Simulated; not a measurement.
# CrCl₄ (P-43m) at 2 levels of theory

One geometry, relaxed with PBE; plane waves with PAW potentials, scalar-relativistic. Collinear spin; the first row ends at 2.0 μB a primitive cell. Gaps are the least over mesh and band path; pressure is positive in compression.

```
Cr Cl
1.0
     6.03406    0.00000    0.00000
     0.00000    6.03406    0.00000
     0.00000    0.00000    6.03406
Cr Cl
1 4
Direct
  0.00000 0.00000 0.00000
  0.20220 0.20220 0.20220
  0.79780 0.79780 0.20220
  0.20220 0.79780 0.79780
  0.79780 0.20220 0.79780
```

```tsv
level	cutoff (eV)	k mesh	gap (eV)	pressure (GPa)	largest moment (μB)
PBE	420	6×6×6	1.14	0.0	1.64
```

Task: What comes out on the same cell with r2SCAN?

Result:
```
 level  cutoff (eV)  k mesh  gap (eV)  pressure (GPa)  largest moment (μB)
r2SCAN          500   6×6×6      1.68            -0.5                 1.74
```

The state reached may not be the lowest one. Moments started parallel, and an antiferromagnetic order may lie lower. The cell holds layers, chains or molecules and no dispersion correction was added, so their binding is poorly described.

It was reached by relaxing an invented guess, and it needn't be the stable form of this composition.

Run times: 4 of the runs behind this (inputs of 5 atoms) needed 22 s to 5.5 min of wall time each, on one thread of Arm Neoverse V2. For example: PBE cell relaxation (2 runs), 22 to 67 s each; r2SCAN single point, 5.5 min. Each time covers all that its run computed. The hosts were shared with other jobs. The program was a development build.
